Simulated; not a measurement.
The calculation used DFT PBE, scalar-relativistic, plane waves, PAW. Several structures of Ti2GeS3 were relaxed, and the powder pattern of one of them was computed from 10° to 70° in 2θ (λ = 1.5406 Å; lines under 1 % are left out).

Cu Kα1 powder pattern (kinematic, no thermal factors).
2θ (°) (relative intensity): 16.54 (5), 24.92 (11), 30.20 (2), 31.36 (22), 33.44 (3), 34.63 (100), 39.55 (27), 42.16 (6), 45.68 (26), 52.73 (12), 53.65 (32), 56.54 (1), 60.02 (6), 60.55 (11), 63.47 (3), 64.71 (3), 65.44 (14), 68.66 (5), 69.07 (5)

Question: Which structure gives it?
A. Space group P6_3/mmc (No. 194), hexagonal, a = 3.308 Å, c = 22.898 Å. Ti has 6 S at 2.40–2.50 Å; Ge has 2 S at 2.65 Å and 6 Ge at 3.31 Å; S on a site of symmetry -6m2 is surrounded by 6 Ti at 2.50 Å; 1 more site not described.
B. Space group P-3m1 (No. 164), trigonal, a = 3.414 Å, c = 10.709 Å. Ti has 6 S at 2.41–2.47 Å; Ge has 6 S at 3.17 Å and 6 Ge at 3.41 Å (long contacts); S on a site of symmetry 3m has 3 Ti at 2.47 Å and 3 Ge at 3.17 Å; 1 more site not described.
C. Space group P-6m2 (No. 187), hexagonal, a = 3.323 Å, c = 10.400 Å. Ti has 6 S at 2.44–2.52 Å, 7 Ti at 3.26–3.32 Å and 1 Ge at 3.57 Å; around Ge lie 6 S at 2.82 Å, 6 Ge at 3.32 Å and 2 Ti at 3.57 Å; around S on a site of symmetry 3m lie 3 Ti at 2.44 Å and 3 Ge at 2.82 Å; 1 more site not described.

Answer: B. Its strongest line, at 2θ = 34.63°, has d = λ/(2 sin θ) = 2.588 Å and is the (1 0 2) reflection of the conventional P-3m1 cell with a = 3.414 Å, c = 10.709 Å. The others have their strongest lines at 32.2° (A); 40.7° (C).

The cells needn't be stable.
